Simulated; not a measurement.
# Structure search for Nb3WC4

The calculation used an electronic-structure code, DFT PBE, scalar-relativistic, plane waves, PAW. All cells share a 420 eV cutoff and Γ-centred k meshes spaced at most about 0.3 Å⁻¹ (about 0.25 or finer for metals, 2π included). No spin polarisation.

Formation energies are uncorrected and refer to the elements' standard structures at the same level.

Temperature and zero-point effects are left out. The comparison covers the computed candidates alone. The k mesh leaves some 4 meV/atom of noise in the energy of each metallic cell. These runs have no spin–orbit coupling, which can matter for W. The reference form of C is held partly by dispersion forces, which this level lacks.

Invented guesses were relaxed alike, and ends that match in structure were merged. ΔE counts from the first row. Coordination counts C atoms around Nb and W (those within 1.25 times the shortest such distance or 1.15 times the sum of covalent radii, 1.27 where that leaves under three). The ends were matched against large subsets of the Crystallography Open Database and the Materials Project, so a missing match doesn't prove that a structure is unreported.

| # | reached from | type and space group | atoms | Å³/atom | coordination | ΔE (meV/atom) | gap on mesh (eV) | in databases |
| --- | --- | --- | --- | --- | --- | --- | --- | --- |
| 1 | a cell proposed by chemical analogy | P6_3/mmc (No. 194) | 16 | 11.0 | Nb 6, W 6 | 0 | 0.00 | no match |
| 2 | CaCd3O4 type (Cmmm) | Cmmm (No. 65) | 8 | 11.1 | Nb 6, W 6 | 15 | 0.00 | no match |
| 3 | a cell proposed by chemical analogy | R-3m (No. 166) | 8 | 11.1 | Nb 6, W 6 | 18 | 0.00 | no match |
| 4 | a cell proposed by chemical analogy | I4/mmm (No. 139) | 8 | 11.0 | Nb 6, W 6 | 22 | 0.00 | no match |
| 5 | a cell proposed by chemical analogy | P4/mmm (No. 123) | 8 | 11.1 | Nb 6, W 6 | 29 | 0.00 | no match |
| 6 | a cell proposed by chemical analogy | Pm-3m (No. 221) | 8 | 11.1 | Nb 6, W 6 | 33 | 0.00 | no match |

The lowest: Space group P6_3/mmc (No. 194), hexagonal, a = 3.119 Å, c = 20.969 Å. Nb on a site of symmetry -3m is surrounded by 6 C at 2.24 Å; Nb on a site of symmetry 3m is surrounded by 6 C at 2.20–2.27 Å, 9 Nb at 3.12–3.15 Å and 3 W at 3.21 Å; around W lie 6 C at 2.21 Å, 6 W at 3.12 Å and 6 Nb at 3.21 Å; C on its first site is surrounded by 6 Nb at 2.20–2.24 Å; C on its second site is surrounded by 3 W at 2.21 Å, 3 Nb at 2.27 Å and 1 C at 2.55 Å. Its energy over the elements is −0.37 eV/atom. Whether it is stable depends on the other phases of the system, which aren't compared here. An observed structure of this formula, if there is one, may be missing.

```cif
data_structure
_symmetry_space_group_name_H-M 'P6_3/mmc'
_symmetry_Int_Tables_number 194
_cell_length_a 3.1189
_cell_length_b 3.1189
_cell_length_c 20.9693
_cell_angle_alpha 90.000
_cell_angle_beta 90.000
_cell_angle_gamma 120.000
_cell_volume 176.65
loop_
_atom_site_label
_atom_site_type_symbol
_atom_site_symmetry_multiplicity
_atom_site_Wyckoff_symbol
_atom_site_fract_x
_atom_site_fract_y
_atom_site_fract_z
_atom_site_occupancy
Nb1 Nb 2 a 0.00000 0.00000 0.50000 1
Nb2 Nb 4 f 0.33333 0.66667 0.37659 1
W1 W 2 d 0.66667 0.33333 0.25000 1
C1 C 4 f 0.33333 0.66667 0.56335 1
C2 C 4 e 0.00000 0.00000 0.31072 1
```

The second: Space group Cmmm (No. 65), orthorhombic, a = 6.304 Å, b = 8.911 Å, c = 3.148 Å. Nb on a site of symmetry 2/m is surrounded by 6 C at 2.23 Å, 8 Nb at 3.15 Å and 4 W at 3.15 Å; around Nb on a site of symmetry mmm lie 6 C at 2.25 Å, 10 Nb at 3.15 Å and 2 W at 3.15 Å; W is surrounded by 6 C at 2.20–2.21 Å, 2 W at 3.15 Å and 10 Nb at 3.15 Å; around C on a site of symmetry m2m lie 1 W at 2.21 Å and 5 Nb at 2.23–2.25 Å; 1 more site not described. Counting C atoms around Nb and W, the first and the second both have Nb 6, W 6. Cells relaxed within their symmetry can be saddle points. Some candidate types were left out of the draw beforehand, so a known form may be missing.
